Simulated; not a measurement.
All numbers below come from DFT PBE, scalar-relativistic, plane waves, PAW. Cutoff 420 eV, Γ-centred meshes of about 0.25 Å⁻¹ or finer for metals and 0.3 Å⁻¹ for insulators (2π included), Gaussian smearing. No spin polarisation.

Temperature and zero-point effects are left out.

Compare these two cells of CaY3Os, each relaxed at this level.

A.

```
Ca Y Os
1.0
     5.47303    0.00000    0.00000
     0.00000    5.47303    0.00000
     0.00000    0.00000    5.47303
Ca Y Os
1 3 1
Direct
  0.50000 0.50000 0.50000
  0.50000 0.00000 0.00000
  0.00000 0.00000 0.50000
  0.00000 0.50000 0.00000
  0.00000 0.00000 0.00000
```

B.

```
Ca Y Os
1.0
    -2.37135    2.37135    6.97682
     2.37135   -2.37135    6.97682
     2.37135    2.37135   -6.97682
Ca Y Os
1 3 1
Direct
  0.97052 0.97052 0.00000
  0.77976 0.27976 0.50000
  0.27976 0.77976 0.50000
  0.57773 0.57773 0.00000
  0.39240 0.39240 0.00000
```

Question: Which is lower in energy, and by how much?

Answer: A is lower, by 221 meV/atom. A has the antiperovskite type, space group Pm-3m (No. 221), 32.8 Å³/atom and no gap on its mesh; B has space group I4mm (No. 107), 31.4 Å³/atom and no gap. Counting all near atoms (those within 1.25 times the shortest distance at each site; a plus sign parts nearer from farther groups; a slash parts the counts of unlike sites), A has Ca 12+8, Y 2, Os 6 and B has Ca 12, Y 1/2+4, Os 1+4. The lower one is the more open, so pressure narrows the difference. In A, around Ca lie 12 Y at 3.87 Å; Y is surrounded by 2 Os at 2.74 Å, 4 Ca at 3.87 Å and 8 Y at 3.87 Å; Os has 6 Y at 2.74 Å. In B, around Ca lie 4 Os at 3.53 Å and 8 Y at 3.56–3.67 Å; Y on a site of symmetry 2mm has 2 Os at 2.84 Å, 4 Y at 3.35 Å, 2 Ca at 3.56 Å and 2 Y at 3.68 Å; Os is surrounded by 1 Y at 2.59 Å, 4 Y at 2.84 Å and 4 Ca at 3.53 Å; 1 more site not described. Both come from trial cells of a structure search, whose lowest cell (P6_3/mmc, 31.7 Å³/atom) lies 33 meV/atom below the lower of the two.

Spin–orbit coupling, which can matter for Os, is left out. Trial moments fell under 0.15 μB along the way in Pm-3m and I4mm; another start might hold them. With atoms moved at random, A came back. B had no clear such test and can be a saddle point. Some structure types and database cells were kept out of the candidates from the start, so a known form may be missing.

Wall time of the runs, where recorded: PBE single point (2 runs, 5 atoms), 14 to 76 s each; PBE cell relaxation (3 runs, 5 to 10 atoms), 20 s to 7.5 min each. They ran on one thread of Arm Neoverse V1. Launch command: `dft run input.yaml --threads 1 --pin off --max-ram 2560MiB --backend cpu --events-out ev --progress --plain --runs-dir out`. This isn't a like-for-like benchmark. The hosts were shared with other jobs. The program was a development build.
